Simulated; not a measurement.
## Field gradients at the nuclei in In2O3 under strain

The cell is an entry of the Crystallography Open Database (COD), relaxed with PBE at fixed cell and then changed (z compressed by 1 %, ions relaxed).

```
In O
1.0
     2.74350    1.58396    4.78830
    -2.74350    1.58396    4.78830
     0.00000   -3.16792    4.78830
In O
4 6
Direct
  0.35853 0.35853 0.35853
  0.14147 0.14147 0.14147
  0.64147 0.64147 0.64147
  0.85853 0.85853 0.85853
  0.54572 0.95428 0.25000
  0.25000 0.54572 0.95428
  0.95428 0.25000 0.54572
  0.45428 0.04572 0.75000
  0.75000 0.45428 0.04572
  0.04572 0.75000 0.45428
```

Sites (sets of like atoms) are named by element and the number of their first atom in this list.

The numbers come from a DFT calculation (PBE, plane waves and PAW, scalar-relativistic, 420 eV cutoff, Γ-centred 7×7×7 k-points, Fermi–Dirac smearing 0.02 eV).

C_Q = eQV_zz/h, which is 24.18 MHz for Q = 1 b and V_zz = 10²¹ V/m²; η = (V_xx − V_yy)/V_zz.

¹¹⁵In: I = 9/2, Q = 772.0 mb; 17O: I = 5/2, Q = -25.58 mb. Nuclear quadrupole moments: year-2017 set (Pyykkö).

```csv
site,atoms (order as listed),first shell,V_zz (10²¹ V/m²),η,C_Q (MHz)
In,"1, 2, 3, 4",6 O at 2.11–2.25 Å,5.34,0.00,99.7
O,"5, 6, 7, 8, 9, 10",4 In at 2.11–2.25 Å,-4.35,0.51,2.69
```

An axis of threefold or higher order runs through In, so V_zz lies along it and η is zero.

Without spin–orbit coupling (the program notes it for In) the gradients can shift by some per cent, and by up to a factor of two, as the program warns. At this changed cell the PBE pressure is 10 GPa.

The relaxation (3 steps) took 12 s of wall time (45 s of CPU time) and 0.64 GiB at its peak, on 4 threads of Arm Neoverse V2 (aarch64; 8 cores open to the job, memory cap 8.0 GiB, no GPU), a shared host with a load of 0.6 a core.
